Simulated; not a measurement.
Zn started on a Li site in antifluorite Li2S, 96 atoms, charge 0

These are results of an electronic-structure code, DFT, PBEsol, PAW, plane waves, not measurements.

Command:

```sh
dft run in.yaml --threads 8 --pin off --max-ram 118750MiB --runs-dir r --events-out ev --progress --plain --backend cuda --devices 0, --max-vram 170GiB
```

The input less its lattice and atoms (starting moments on atoms near the defect: 1 μB in all):

```yaml
crystal:
  symmetry: { detect: false }
kpoints:
  mp_grid: { grid: [1, 1, 1], shift: [0.25, 0.25, 0.25] }
hamiltonian:
  xc: pbesol
magnetization:
  spin_polarized: true
scf:
  occupations: { method: fermi_dirac, width: 0.01 }
relax:
  f_tol: 0.03
  max_steps: 80
  escape_saddle: false
  adjacent_minimum: "off"
output:
  forces: true
  eigenvalues: true
  populations: true
```

Start:

```
Li Zn S
1.0
    11.31391    0.00000    0.00000
     0.00000   11.31391    0.00000
     0.00000    0.00000   11.31391
Li Zn S
63 1 32
Cartesian
  4.2431 1.4298 1.4399
  4.2353 1.4048 7.0585
  4.2611 7.0713 1.4117
  9.8745 1.3922 1.3998
  9.9085 1.4107 7.0596
  9.8959 7.0402 1.4063
  9.9039 7.0675 7.0982
  1.3948 4.2775 1.3977
  1.3999 4.2107 7.0449
  1.3790 9.9015 1.4239
  1.4067 9.8863 7.0582
  7.0774 4.2415 1.4205
  7.0814 4.2330 7.0463
  7.0697 9.8830 1.4330
  7.0944 9.8829 7.0728
  1.4257 1.4210 4.2613
  1.4194 1.4063 9.8919
  1.4205 7.0852 4.2544
  1.3936 7.0883 9.8923
  7.1111 1.4392 4.2054
  7.0526 1.4160 9.8917
  7.0862 7.0545 4.2496
  7.0542 7.0511 9.9124
  1.4311 1.4081 1.4283
  1.3990 1.3901 7.0795
  1.4124 7.0664 1.4227
  1.4194 7.0540 7.0558
  7.0840 1.4319 1.4094
  7.0840 1.4354 7.1031
  7.0909 7.0633 1.3951
  7.0850 7.0414 7.0690
  4.2868 4.2654 4.2309
  4.2525 4.2759 9.9136
  4.2611 9.9009 4.2437
  4.2567 9.8851 9.9356
  9.9073 4.2475 4.2590
  9.8893 4.2346 9.9129
  9.8999 9.8982 4.2604
  9.9146 9.9063 9.8557
  4.2161 4.2494 1.4141
  4.2240 4.2702 7.0766
  4.2634 9.9577 1.4190
  4.2675 9.8944 7.0532
  9.9009 4.2163 1.3932
  9.8868 4.2234 7.0522
  9.9101 9.9144 1.4086
  9.9201 9.8851 7.0671
  4.2204 1.4263 4.2485
  4.2363 1.4600 9.9031
  4.2388 7.0547 4.2562
  4.2276 7.0708 9.8960
  9.9169 1.4131 4.2478
  9.8788 1.3932 9.8968
  9.9038 7.0994 4.2398
  9.8931 7.0815 9.8846
  1.4251 4.2569 4.2512
  1.4231 4.2290 9.9274
  1.3777 9.9341 4.2517
  1.3968 9.9032 9.9348
  7.0983 4.2456 4.2494
  7.0729 4.2293 9.9188
  7.0936 9.9373 4.2238
  7.0724 9.9228 9.8673
  4.2572 7.0679 7.0593
  11.2962 11.2984 11.3107
  11.3124 0.0391 5.6340
  11.2916 5.6897 11.3136
  0.0228 5.6257 5.6633
  5.6802 11.2934 0.0034
  5.6459 11.3102 5.6259
  5.6388 5.6557 11.2883
  5.6725 5.6491 5.6746
  2.8371 2.8309 11.3007
  2.8224 2.8121 5.6563
  2.8104 8.4946 11.3121
  2.8364 8.4505 5.6428
  8.4672 2.8325 0.0007
  8.5145 2.8568 5.6809
  8.4637 8.4884 11.2911
  8.5039 8.4619 5.6280
  2.8093 0.0039 2.8370
  2.8680 0.0383 8.4970
  2.8184 5.6527 2.7969
  2.8455 5.6615 8.5031
  8.4699 11.3075 2.8432
  8.5072 0.0183 8.4633
  8.4827 5.6534 2.7974
  8.4920 5.6683 8.4769
  11.2890 2.8190 2.8652
  11.3134 2.8234 8.4946
  0.0311 8.4793 2.7974
  11.2957 8.5051 8.4901
  5.6459 2.8154 2.8362
  5.6703 2.8508 8.5053
  5.6535 8.4778 2.8470
  5.6502 8.4951 8.4915
```

Steps:

| step | energy less the first (eV) | largest force component (eV/Å) |
| --- | --- | --- |
| start | 0.000 | 0.534 |
| 1 | -0.249 | 0.298 |
| 2 | -0.303 | 0.109 |
| 3 | -0.315 | 0.031 |
| 4 | -0.317 | 0.023 |

End:

```
Li Zn S
1.0
    11.31391    0.00000    0.00000
     0.00000   11.31391    0.00000
     0.00000    0.00000   11.31391
Li Zn S
63 1 32
Direct
  0.37506 0.12475 0.12444
  0.37516 0.12616 0.62503
  0.37510 0.62525 0.12589
  0.87522 0.12508 0.12487
  0.87463 0.12451 0.62478
  0.87473 0.62510 0.12464
  0.87611 0.62503 0.62492
  0.12566 0.37544 0.12638
  0.12480 0.37493 0.62658
  0.12518 0.87550 0.12389
  0.12304 0.87842 0.62421
  0.62541 0.37496 0.12372
  0.62818 0.37290 0.62405
  0.62476 0.87484 0.12499
  0.62530 0.87530 0.62352
  0.12575 0.12662 0.37535
  0.12491 0.12402 0.87537
  0.12476 0.62669 0.37451
  0.12298 0.62417 0.87813
  0.62554 0.12403 0.37496
  0.62476 0.12519 0.87454
  0.62833 0.62430 0.37278
  0.62529 0.62381 0.87507
  0.12485 0.12526 0.12507
  0.12533 0.12574 0.62489
  0.12542 0.62502 0.12559
  0.12816 0.62556 0.62548
  0.62538 0.12466 0.12448
  0.62526 0.12484 0.62452
  0.62540 0.62492 0.12484
  0.62692 0.62364 0.62334
  0.37655 0.37475 0.37466
  0.37417 0.37281 0.87819
  0.37417 0.87839 0.37276
  0.37383 0.87536 0.87497
  0.87663 0.37570 0.37530
  0.87412 0.37502 0.87525
  0.87407 0.87558 0.37475
  0.87528 0.87477 0.87465
  0.37512 0.37531 0.12563
  0.37541 0.37807 0.62528
  0.37481 0.87523 0.12480
  0.37358 0.87702 0.62347
  0.87523 0.37482 0.12502
  0.87573 0.37529 0.62484
  0.87464 0.87527 0.12453
  0.87503 0.87536 0.62469
  0.37515 0.12585 0.37508
  0.37488 0.12492 0.87531
  0.37547 0.62558 0.37779
  0.37364 0.62368 0.87678
  0.87518 0.12525 0.37459
  0.87465 0.12464 0.87516
  0.87571 0.62490 0.37516
  0.87508 0.62480 0.87523
  0.12672 0.37664 0.37630
  0.12069 0.37074 0.88141
  0.12087 0.88161 0.37058
  0.12522 0.87498 0.87470
  0.63169 0.37070 0.37045
  0.62507 0.37513 0.87482
  0.62503 0.87491 0.37494
  0.62693 0.87688 0.87663
  0.36951 0.61955 0.61928
  0.99970 0.99995 0.99973
  0.99866 0.00158 0.49974
  0.99868 0.49986 0.00146
  0.00123 0.50109 0.50075
  0.50004 0.99960 0.99933
  0.50030 0.00051 0.49990
  0.50026 0.50006 0.00033
  0.51001 0.49606 0.49570
  0.24989 0.24855 0.00147
  0.25098 0.25134 0.50082
  0.25014 0.75023 0.00028
  0.24610 0.76019 0.49589
  0.74998 0.24951 0.99965
  0.75162 0.24848 0.49962
  0.74965 0.75013 0.99935
  0.75039 0.75031 0.49995
  0.25003 0.00158 0.24844
  0.25004 0.00030 0.75008
  0.25104 0.50101 0.25117
  0.24597 0.49600 0.75980
  0.74995 0.99991 0.24931
  0.74948 0.99946 0.74992
  0.75167 0.49988 0.24847
  0.75034 0.49998 0.75010
  0.00071 0.25066 0.25037
  0.99950 0.24952 0.75042
  0.99948 0.75065 0.24939
  0.00077 0.74998 0.74990
  0.50072 0.24955 0.24930
  0.49999 0.25069 0.74979
  0.50014 0.75008 0.25051
  0.49835 0.74828 0.74807
```

The run converged.

Time: 5.4 s of wall time on one NVIDIA GB200 with 8 processor threads, on a host shared with other runs; peak host memory 2.1 GiB.

(1) How much energy did the relaxation gain, and which atom moved most?

The moment started at 1 μB and ended at 1.0 μB; no other spin state is shown. The one k point has no symmetry partners, which can distort the end along one axis.

## Answers

(1) 0.32 eV in 4 steps, from a start with small random displacements; atom 76 (S) moved 0.16 Å, the median atom 0.03 Å (drift of the whole cell removed).
